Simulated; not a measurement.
Level of theory: DFT PBE, scalar-relativistic, plane waves, PAW. Settings: cutoff 420 eV, Γ-centred meshes spaced at most about 0.3 Å⁻¹, and about 0.25 Å⁻¹ or finer for metals (2π included), Gaussian smearing. No spin polarisation.

These are static total energies at zero pressure.

Problem. Order these relaxed structures of MgCd3O by energy, lowest first, with the energy over the lowest of them.
A.

```
Mg Cd O
1.0
     4.34254    0.00000    0.00000
     0.00000    4.34254    0.00000
     0.00000    0.00000    5.42566
Mg Cd O
1 3 1
Direct
  0.00000 0.00000 0.04270
  0.50000 0.50000 0.07856
  0.00000 0.50000 0.48792
  0.50000 0.00000 0.48792
  0.50000 0.50000 0.67081
```

B.

```
Mg Cd O
1.0
     7.48623    0.00000    0.00000
    -3.74312    6.48327    0.00000
     0.00000    0.00000    4.67618
Mg Cd O
2 6 2
Cartesian
  0.0000 0.0000 2.3381
  0.0000 0.0000 0.0000
  3.7431 3.8174 3.5071
  -1.4344 5.1503 1.1690
  1.4344 5.1503 1.1690
  2.3087 1.3329 3.5071
  0.0000 2.6658 1.1690
  5.1776 1.3329 3.5071
  3.7431 2.1611 1.1690
  0.0000 4.3222 3.5071
```

C.

```
Mg Cd O
1.0
     4.70116    0.00000    0.00000
     0.00000    4.70116    0.00000
     0.00000    0.00000    4.70116
Mg Cd O
1 3 1
Direct
  0.00000 0.00000 0.00000
  0.00000 0.50000 0.50000
  0.50000 0.00000 0.50000
  0.50000 0.50000 0.00000
  0.50000 0.50000 0.50000
```

Solution. A (0 meV/atom), C (83 meV/atom), B (455 meV/atom). Forms: A P4mm; C antiperovskite type, Pm-3m; B P6_3/mmc. Counting Cd or Mg atoms around O (for each partner element, those within 1.25 times its shortest distance or 1.15 times the sum of covalent radii, where it is the nearest in units of that sum or under 1.3; the shortest distance is added where it exceeds 1.18 times the sum of covalent radii): A has O 5; C has O 6; B has O 6 from 2.9 Å. All come from invented guesses.

Cells relaxed within their symmetry can be saddle points. Some candidate types were left out of the draw beforehand, so a known form may be missing.
